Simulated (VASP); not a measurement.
Input of a VASP 6.6.1 run:

The input INCAR:

```
AGGAC = 0.0
ALGO = Normal
EDIFF = 1E-6
ENCUT = 400
GGA = MK
ISIF = 2
ISMEAR = 0
ISYM = 0
LASPH = T
LCHARG = F
LREAL = F
LUSE_VDW = T
LWAVE = F
NBANDS = 13
NELM = 80
PARAM1 = 0.1234
PARAM2 = 1.0
PREC = Accurate
SIGMA = 0.01
```

File KPOINTS:

```
k-points
0
Gamma
  1 1 1
```

POSCAR

```
HC                                      
1.0
   12.7048579379      0.0000000000      0.0000000000
    0.0000000000     13.2048579379      0.0000000000
    0.0000000000      0.0000000000     13.7048579379
  C               H             
     2     2
Selective dynamics
Direct
     0.4685424883000024    0.5212602786999980    0.4723769897000025   F   F   F
     0.5321625042298915    0.4859154330824683    0.5282569320249967   T   T   T
     0.4121176394710050    0.5526066977251736    0.4228101931032870   T   T   T
     0.5885911000956598    0.4545734716297184    0.5778046579955707   T   T   T
```

Potentials or basis: VASP PAW PBE potentials, release 64 (C, H).

Run with:

```bash
$ cat potpaw_PBE.64/C/POTCAR potpaw_PBE.64/H/POTCAR > POTCAR
$ mpirun -np 4 vasp_gam > vasp.out
```

What does it give for the largest force?

0.122 eV/Å.

Estimate the gap between the frontier levels.

6.57 eV.

Forces in eV/Å, atoms in the order of the input:
```
C    0.079 -0.045  0.073
C   -0.082  0.047 -0.077
H   -0.007  0.004 -0.006
H    0.010 -0.006  0.010
```

Caveat: the standard files for N, O and F lose accuracy on very short bonds; the PAW data sets were made with another functional, which shifts forces and pressure a little.

Cost: the optB86b-vdW single point behind this (4 atoms in its input) needed 6.3 min of wall time on 4 MPI ranks of AMD EPYC 7R13 (Zen 3). The host was shared with other jobs, which can slow a run.
